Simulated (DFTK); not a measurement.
TiAs:

```
Ti As
1.0
     1.82687   -2.42817    0.00000
     1.82687    2.42817    0.00000
     0.00000    0.00000    3.54223
Ti As
1 1
Direct
  0.00000 0.00000 0.00000
  0.50000 0.50000 0.50000
```

The cell was built by a generator and needn't be a form met in nature.

* Program: DFTK 0.8.2
* Task: single point
* Functional: PBE
* Potentials or basis: dojo.nc.sr.pbe.v0_4_1.standard.upf (PBE)
* Cutoff: 1143 eV
* k mesh: 9 × 9 × 8
* Occupations: fermi-dirac, width 0.05 eV
* Spin: no spin polarisation

On this cell: pressure 6.7 GPa; largest force under 0.003 eV/Å; band gap on the k mesh none (metal or under the smearing width).

The same run follows on a disturbed copy (atoms moved at random, drawn with an rms of 0.05 Å):

```xyz
2
Lattice="1.8269 -2.4282 0.0000 1.8269 2.4282 0.0000 0.0000 0.0000 3.5422" Properties=species:S:1:pos:R:3 pbc="T T T"
Ti    0.0114   -0.0107    0.0626
As    1.7949    0.0224    1.7491
```

Task: What does the disturbed cell give?

Result: The energy (extrapolated to zero smearing) moves by +22.7 meV/atom; pressure 7.5 GPa; largest force 0.973 eV/Å; band gap on the k mesh none (metal or under the smearing width).

Forces in eV/Å, atoms in the order of the input:
```
Ti  -0.450 -0.052 -0.861
As   0.450  0.052  0.861
```

Stress tensor (GPa, compression positive):
```
 7.94  0.05  0.82
 0.05  7.34 -0.09
 0.82 -0.09  7.12
```

Run times: of two timed runs behind this (PBE single point; inputs of 2 atoms), the shorter needed 4.5 min of wall time and the longer 23 min, on one thread of Intel Xeon 6975P-C (Granite Rapids). Launch command: `julia --threads=1 run.jl`. The hosts were shared with other jobs.
